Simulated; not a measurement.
The calculation used an electronic-structure code, DFT PBE, scalar-relativistic, plane waves, PAW. All cells share a 420 eV cutoff and Γ-centred k meshes spaced about 0.3 Å⁻¹ or finer (0.25 for metals, 2π included). No spin polarisation.

These are static total energies at zero pressure.

Compare these two cells of Sn₂GeO₃, each relaxed at this level.

A.

```
Sn Ge O
1.0
     3.79215    0.00000    0.00000
     0.00000    3.79215    0.00000
     0.00000    0.00000   14.70090
Sn Ge O
4 2 6
Direct
  0.00000 0.50000 0.59434
  0.50000 0.00000 0.75573
  0.50000 0.00000 0.40566
  0.00000 0.50000 0.24427
  0.00000 0.50000 0.93386
  0.50000 0.00000 0.06614
  0.50000 0.50000 0.67487
  0.00000 0.00000 0.67487
  0.50000 0.50000 0.00000
  0.00000 0.00000 0.00000
  0.00000 0.00000 0.32513
  0.50000 0.50000 0.32513
```

B.

```
Sn Ge O
1.0
     3.79257    0.00000    0.00000
     0.00000    3.79257    0.00000
     0.00000    0.00000   14.81708
Sn Ge O
4 2 6
Direct
  0.50000 0.00000 0.73441
  0.00000 0.50000 0.92006
  0.50000 0.00000 0.07994
  0.00000 0.50000 0.26559
  0.00000 0.50000 0.58759
  0.50000 0.00000 0.41241
  0.50000 0.50000 0.65443
  0.00000 0.00000 0.65443
  0.50000 0.50000 0.00000
  0.00000 0.00000 0.00000
  0.00000 0.00000 0.34557
  0.50000 0.50000 0.34557
```

Question: Which arrangement of the elements on these sites is preferred, and by what margin?

Answer: A is lower, by 8 meV/atom. The two share one framework of sites and differ in which element sits where. A has space group P4/nmm (No. 129), 17.6 Å³/atom and a gap of 0.84 eV on its mesh; B has space group P4/nmm (No. 129), 17.8 Å³/atom and a gap of 0.64 eV. Counting O atoms around Ge and Sn (those within 1.25 times the shortest such distance or 1.15 times the sum of covalent radii), A and B both have Sn 4, Ge 4. Both come from invented guesses. The lowest form computed isn't among them: it has space group Pmmn (No. 59), 17.8 Å³/atom and lies 4 meV/atom below the best shown.

Weakly bound directions are ill-defined at this level, which has no dispersion term (P4/nmm at 17.6 Å³/atom, P4/nmm at 17.8 Å³/atom), and this can change margins and order among such cells. Kohn–Sham gaps at this level usually fall short of measured ones.

Cost: 6 of the runs behind this (PBE cell relaxation; inputs of 12 atoms) took 22 s to 35 min of wall time each (median 7.1 min), on one thread of Intel Xeon at 2.7 GHz. Launch command: `dft run input.yaml --threads 1 --pin off --max-ram 2560MiB --backend cpu --events-out ev --progress --plain --runs-dir out`. The hosts were shared, and the program was a development build.
